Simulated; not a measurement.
**Ho₂O₃: stable or not**

The cell was found from a structure generator's guess, not taken from experiment.

Level of theory: DFT PBE, scalar-relativistic, plane waves, PAW, and for the lanthanide a 4f-in-core norm-conserving potential. Cutoff 690 eV, Γ-centred 6×6×4 mesh (5-atom cell), Gaussian smearing of 0.02 eV, no spin polarisation.

```yaml
crystal:
  lattice:
    - [3.64012, 0.00000, 0.00000]
    - [-1.82006, 3.15243, 0.00000]
    - [0.00000, 0.00000, 5.85161]
  atoms:
    - { symbol: Ho, position: [0.33333, 0.66667, 0.25086] }
    - { symbol: Ho, position: [0.66667, 0.33333, 0.74914] }
    - { symbol: O, position: [0.00000, 0.00000, 0.00000] }
    - { symbol: O, position: [0.33333, 0.66667, 0.64557] }
    - { symbol: O, position: [0.66667, 0.33333, 0.35443] }
```

The zero of energy is the elements' standard structures at the same level (O₂ as a molecule); no fitted shifts are applied.

**Question.** These tests were run: energy against the elements; random kick, then relaxation without symmetry; phonons on a 2×2×1 q mesh. What do they show?

**Answer.**

```
                                         test                                                                                   result
                  energy against the elements                                                                           −3.540 eV/atom
random kick, then relaxation without symmetry                                                                                  returns
                    phonons on a 2×2×1 q mesh  no imaginary mode on the mesh, but the interpolation dips to 8i cm⁻¹ between its points
```

It fails none of these tests. Other phases of the system weren't compared here, so this isn't yet thermodynamic stability.

The kick test ran on a coarse mesh. The run for the phonons used a 6×6×4 k mesh.

The lanthanide is trivalent by construction, without f bands, f moments or other valences. The reference runs of the other elements, and any phases without the lanthanide, used 420 eV, which shifts energies against them by under 10 meV/atom. The lanthanide's reference is the lowest of its hcp, dhcp and fcc cells.

Wall time of the runs, where recorded: PBE single point (5 atoms), 18 s; PBE cell relaxation (2 runs, 5 atoms), 59 s to 2.7 min each; PBE phonon run, 15 min. They ran on one thread of AMD EPYC (Zen 3). Launch command: `dft run input.yaml --threads 1 --pin off --max-ram 2560MiB --backend cpu --events-out ev --progress --plain --runs-dir out`. The times give a sense of scale, and aren't a controlled comparison. The hosts were shared, so the times are rough. The program was a development build.
